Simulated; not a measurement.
Input

```yaml
crystal:
  lattice:
    - [3.2594765975, 0.0, 0.0]
    - [-1.6297382988, 2.8227895365, 0.0]
    - [0.0, 0.0, 5.4171720222]
  atoms:
    - { symbol: Sn, position: [0.3333333333, 0.6666666667, 0.25] }
    - { symbol: Sn, position: [0.6666666667, 0.3333333333, 0.75] }
hamiltonian:
  xc: revpbe
  pseudopotentials:
    kind: paw
    paw:
      Sn: "pseudopotentials/Sn.paw"
basis:
  ecutwfc: 420
  fft_grid_basis: typed
kpoints:
  mp_grid: { grid: [12, 12, 7], shift: [0, 0, 0] }
magnetization:
  spin_polarized: false
scf:
  occupations: { method: fermi_dirac, width: 0.1 }
  lower_state_search: "off"
output:
  stress: true
```

and its output:

```
Engine: dft, x86_64-unknown-linux-gnu
Pseudopotentials: kind: paw
Pseudopotential: Sn, paw, valence charge 14, recommended cutoff 420 eV (normal) 
Functional definition: revPBE
  parameter kappa = 1.245
  parameter beta = 0.06672455060314922
  exchange = pbe_x(kappa = kappa, mu = beta*pi^2/3)
  correlation = pbe_c(beta = beta)
Crystal: 2 atoms, lattice volume = 49.842 Å³
Basis set: ecut = 420 eV, 991 PW (Γ)
Bands: 18, of which v1, the nominal top of the filled ones, is band 14 counted from 1 (13 counted from 0)
Symmetry: 24 space group operations
Space group: P63/mmc (ITA 194), of the structure as read, at distance tolerance 3.7e-5 Å
k-points: 76 of 1008
Non-local potential: Sn, projectors of the file, l = 0: 2, l = 1: 2, l = 2: 2, l = 3: 2
PAW form: soft (Blöchl's): semilocal exchange-correlation on the pseudo side does not see the compensation charge
PAW frozen core: Sn, regenerated for the run's functional, and the local potential with it (the file was generated under x = pbe(κ = 0.804, μ = 0.2195149727645171), c = pbe(β = 0.06672455060314922))
PAW one-centre angular grid: Sn, 590 points (default); XC on 64 Gauss nodes
Initial density: superposition of atomic densities (neutral atoms: chi_scale 0, normalization atom), corrected by the library's trained network
Initial wavefunctions: pseudopotential atomic-orbital guess
Functional: x = revpbe(κ = 1.245, μ = 0.2195149727645171), c = pbe(β = 0.06672455060314922)
SCF iter   1: F=—  HF=-12060.335422 eV  |F-HF|=—  |Δ(HF+E_count)|=         —  Δρ=2.70e-3  dr2=1.75e-3  ethr=1.77e-3  ⟨swp⟩=5.5  Hψ=6601  notcnv=0
SCF iter   2: F=—  HF=-12060.334094 eV  |F-HF|=—  |Δ(HF+E_count)|=   1.33e-3  Δρ=1.02e-3  dr2=2.93e-4  ethr=6.25e-6  ⟨swp⟩=2.0  Hψ=2873  notcnv=0
SCF iter   3: F=—  HF=-12060.334176 eV  |F-HF|=—  |Δ(HF+E_count)|=   8.17e-5  Δρ=5.28e-4  dr2=8.65e-5  ethr=1.05e-6  ⟨swp⟩=1.0  Hψ=1359  notcnv=0
SCF iter   4: F=—  HF=-12060.334210 eV  |F-HF|=—  |Δ(HF+E_count)|=   3.41e-5  Δρ=5.82e-5  dr2=1.72e-6  ethr=3.09e-7  ⟨swp⟩=2.0  Hψ=1656  notcnv=0
iter 5 did not close the SCF: its close was put off for the readings that it lacked (scf_convergence_deferred on its scf_iter line)
SCF iter   5: F=-12060.334210 eV  HF=-12060.334210 eV  |F-HF|=1.83e-8  |Δ(HF+E_count)|=   1.75e-7  Δρ=1.17e-5  dr2=6.35e-8  ethr=6.15e-9  ⟨swp⟩=2.0  Hψ=1664  notcnv=0
SCF iter   6: F=-12060.334210 eV  HF=-12060.334210 eV  |F-HF|=8.80e-10  |Δ(HF+E_count)|=   5.98e-9  Δρ=2.44e-6  dr2=3.56e-9  ethr=2.27e-10  ⟨swp⟩=2.5  Hψ=4673  notcnv=0
SCF 1 converged in 6 iterations: F = -12060.334210 eV  dr2 = 3.56e-9
SCF converged after 6 iterations
Free energy (F): -12060.334210 eV
Harris-Foulkes:  -12060.334210 eV  (|F-HF|=8.80e-10)
Internal energy: -12060.294105 eV  (E = F + TS)
E sigma→0 (E₀):  -12060.314158 eV
Entropy (-TS):   -0.040105 eV (-20.052 meV/atom)
Fermi energy:    12.310456 eV
--- Per-component energies (eV) ---
  E_band       = -124.956809
  E_kinetic    = 373.948662
  E_local      = -1523.300626  (includes V_loc(G=0)·N_el)
  E_nonlocal   = -66.048465
  E_hartree    = 995.135458
  E_xc         = -767.619983
  E_vxc        = -193.063654  (∫ρ·V_xc dr)
  E_paw        = -8281.886289  (= ΣΔE_a)
  E_vpaw       = -706.762779  (= ΣTr[D̂ρ^β])
  E_aug_tail   = -0.000001  (compensation charges beyond the density's cutoff)
  E_ewald      = -2790.560896
  E_core_change = 0.038035  (= ΣΔE_core)
  E_smearing   = -0.040105  (= −TS)
  E_closure    = 0.000000  (closes the sum)
  Σ components = -12060.334210   (vs F -12060.334210, Δ=0.00e0)
--- Stress (GPa, compression-positive) ---
        8.359246      -0.000000      -0.000000
        0.000000       8.359246      -0.000000
       -0.000000      -0.000000       6.198523
  P = ⅓ Tr σ = 7.6390 GPa (76.390 kbar)
```

Timing: the revPBE equation of state behind this (2 atoms in its input) took 0.83 s on 2 threads of Intel Xeon 6975P-C (Granite Rapids). The host was shared, and the program was a development build.
